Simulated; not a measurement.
Geometry optimisation: input, command and trajectory.

```yaml
crystal:
  lattice:
    - [3.8339992413, 0.0, 0.0]
    - [0.0, 3.8339992413, 0.0]
    - [0.0, 0.0, 22.750998862]
  atoms:
    - { symbol: Mg, position: [0.5, 0.5, 0.3736099699] }
    - { symbol: Gd, position: [0.0, 0.0, 0.45786999], spin: 7.92 }
    - { symbol: Mg, position: [0.5, 0.5, 0.54213001] }
    - { symbol: Gd, position: [0.0, 0.0, 0.6263900301], spin: 7.92 }
basis:
  ecutwfc: 420
kpoints:
  mp_grid: { grid: [8, 8, 1] }
hamiltonian:
  xc: pbe
scf:
  occupations: { method: gaussian, width: 0.1 }
  lower_state_search: "off"
output:
  forces: true
  eigenvalues: true
  populations: true
  write_density: true
  write_potential: true
  elf: true
  volumetric_format: npy
magnetization:
  spin_polarized: true
relax:
  adjacent_minimum: "off"
  f_tol: 0.03
  max_steps: 70
  constraints: [{ sites: [0, 1] }]
efield:
  axis: 3
  dipole_correction: true
  ramp_width: 0.04
```

```bash
dft run input.yaml --threads 4 --pin off --max-ram 10240MiB --backend cpu --events-out ev --progress --plain --runs-dir out
```

The calculation used an electronic-structure code, DFT PBE, scalar-relativistic, plane waves, PAW.

Of 3 frames 3 are shown, positions in Å and forces in eV/Å; the SCF threshold varies from step to step.

```xyz
4
Lattice="3.8340 0.0000 0.0000 0.0000 3.8340 0.0000 0.0000 0.0000 22.7510" Properties=species:S:1:pos:R:3:forces:R:3 pbc="T T T" step=1 free_energy_over_end_meV_per_atom=1.05
Mg    1.9170    1.9170    8.5000    0.0000    0.0000   -0.1350
Gd    0.0000    0.0000   10.4170    0.0000    0.0000    0.1730
Mg    1.9170    1.9170   12.3340    0.0000    0.0000    0.0810
Gd    0.0000    0.0000   14.2510    0.0000    0.0000   -0.1180
4
Lattice="3.8340 0.0000 0.0000 0.0000 3.8340 0.0000 0.0000 0.0000 22.7510" Properties=species:S:1:pos:R:3:forces:R:3 pbc="T T T" step=2 free_energy_over_end_meV_per_atom=0.11
Mg    1.9170    1.9170    8.5000    0.0000    0.0000   -0.1400
Gd    0.0000    0.0000   10.4170    0.0000    0.0000    0.1630
Mg    1.9170    1.9170   12.3311    0.0000    0.0000    0.0130
Gd    0.0000    0.0000   14.2018    0.0000    0.0000   -0.0370
4
Lattice="3.8340 0.0000 0.0000 0.0000 3.8340 0.0000 0.0000 0.0000 22.7510" Properties=species:S:1:pos:R:3:forces:R:3 pbc="T T T" step=3 free_energy_over_end_meV_per_atom=0.00
Mg    1.9170    1.9170    8.5000    0.0000    0.0000   -0.1430
Gd    0.0000    0.0000   10.4170    0.0000    0.0000    0.1410
Mg    1.9170    1.9170   12.3201    0.0000    0.0000   -0.0010
Gd    0.0000    0.0000   14.1712    0.0000    0.0000    0.0030
```

Time: 49 s on 4 threads of Arm Neoverse V2, with other jobs on the host, peak memory 0.86 GiB.

The state reached may not be the lowest one. Spin-orbit coupling is left out, which matters for the bands of heavy elements. Without a Hubbard U the f levels lie too near the Fermi level, so gaps, band edges and the localisation of f electrons are unreliable. The CsCl structure is a prototype's; whether GdMg takes it wasn't checked.
